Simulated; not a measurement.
## Calculated gradients around a point defect for Si3N4 with Hf replacing Si

Defect: Hf replacing Si, neutral cell, 42 atoms; a supercell of Si3N4 (space group P6_3) built from an entry of the Crystallography Open Database (COD), with the ions relaxed around the defect (PBE).

```xyz
42
Lattice="7.5950 0.0000 0.0000 -3.7975 6.5775 0.0000 0.0000 0.0000 8.7069" Properties=species:S:1:pos:R:3 pbc="T T T"
Hf    5.0255    1.0333    0.9450
Si    5.1961    1.1266    3.9171
Si    5.1960    1.1267    6.6799
Si    1.5849    4.9793    2.4633
Si    1.6300    5.0129    5.2985
Si    1.5849    4.9793    8.1337
Si    3.9673    4.0534    0.9451
Si    4.0614    3.8911    3.8457
Si    4.0614    3.8911    6.7514
Si   -1.3408    5.4612    2.4074
Si   -1.3511    5.4429    5.2986
Si   -1.3408    5.4612    8.1897
Si    2.1234    1.5869    0.9451
Si    2.2186    1.5370    3.8557
Si    2.2186    1.5370    6.7414
Si   -0.2344    2.6698    2.4127
Si   -0.2080    2.6856    5.2985
Si   -0.2344    2.6698    8.1843
N    -0.9589    2.2033    0.9451
N    -1.0387    2.1939    3.8637
N    -1.0387    2.1939    6.7333
N     5.1674    0.0580    2.6447
N     5.2887    0.1578    5.2985
N     5.1673    0.0579    7.9522
N     2.3964    4.7779    0.9451
N     2.4453    4.4824    3.8679
N     2.4454    4.4824    6.7292
N     4.8174    4.4872    2.3901
N     4.8512    4.4101    5.2985
N     4.8174    4.4871    8.2070
N    -1.2636    6.4457    0.9451
N    -1.3917    6.3951    3.8588
N    -1.3917    6.3950    6.7383
N     1.3278    1.9447    2.4266
N     1.3710    1.9698    5.2985
N     1.3279    1.9447    8.1704
N    -0.0151    4.3670   -0.5214
N    -0.0152    4.3670    2.4115
N     0.0205    4.3949    5.2985
N     3.5950    2.4116    0.9450
N     3.8319    2.1770    3.8446
N     3.8319    2.1770    6.7525
```

Sites (sets of like atoms) are named by element and the number of their first atom in this list.

The defect sits at fractional position (0.7402, 0.1571, 0.1085).

Computed with an electronic-structure code: DFT, r2SCAN, plane waves and PAW, scalar-relativistic, 500 eV cutoff, Γ-centred 3×3×2 k-points, Fermi–Dirac smearing 0.01 eV.

V_zz is the principal component of the electric field gradient with the largest magnitude, η = (V_xx − V_yy)/V_zz and C_Q = eQV_zz/h.

Moments used: Q(177Hf) = 3365 mb; Q(14N) = 20.44 mb. A dash for C_Q marks nuclei without such a moment.

Problem. List the sites by distance from the defect with their parameters.

Solution. The run is not spin-polarised.

| site | atoms alike | distance (Å) | V_zz (10²¹ V/m²) | η | C_Q (MHz) |
| --- | --- | --- | --- | --- | --- |
| Hf | 1 | 0.00 | 16.23 | 0.95 | 1321 |
| N24 | 1 | 1.96 | 2.96 | 0.25 | 1.46 |
| N22 | 1 | 1.96 | 2.96 | 0.25 | 1.46 |
| N40 | 1 | 1.99 | 3.53 | 0.23 | 1.75 |
| N19 | 1 | 1.99 | 3.35 | 0.33 | 1.66 |
| N31 | 1 | 2.75 | -3.82 | 0.02 | -1.89 |
| Si13 | 1 | 2.95 | 2.48 | 0.16 | – |
| Si3 | 1 | 2.98 | 1.72 | 0.71 | – |
| Si2 | 1 | 2.98 | 1.72 | 0.71 | – |
| Si11 | 1 | 5.50 | 0.97 | 0.34 | – |
| N35 | 1 | 5.76 | -5.01 | 0.00 | -2.47 |

The nearest sites are listed, then the nearest (where missing) and the farthest of each element: 11 of 42 sites, with |V_zz| up to 5.10 on the others.

In the pure host the sites of N and Si aren't cubic and carry a gradient already, which isn't given here, so their values aren't the defect's effect alone.

The impurity has 4 N at 1.96–1.99 Å; also 2 N at 2.75–3.06 Å.

The defect repeats with the cell of 42 atoms, so it feels its images. Si11 and N35 lie about as near to a second image as to the first, so V_zz and η there (zeros too) aren't those beside a lone defect. Without spin–orbit coupling the gradients at and beside Hf can be off by some per cent, at some sites by more. The cell keeps the host's lattice, and with the defect in it the r2SCAN pressure is 8 GPa. Where η is near 1 the sign of V_zz means little.

Hardware: 1 thread of AMD EPYC 7R43 64-Core Processor (Zen 3) (x86_64; 48 cores open to the job, memory cap 3.0 GiB, no GPU), a shared host with a load of 0.6 a core. Wall time 5.4 min, CPU time 5.4 min, peak memory 1.9 GiB.
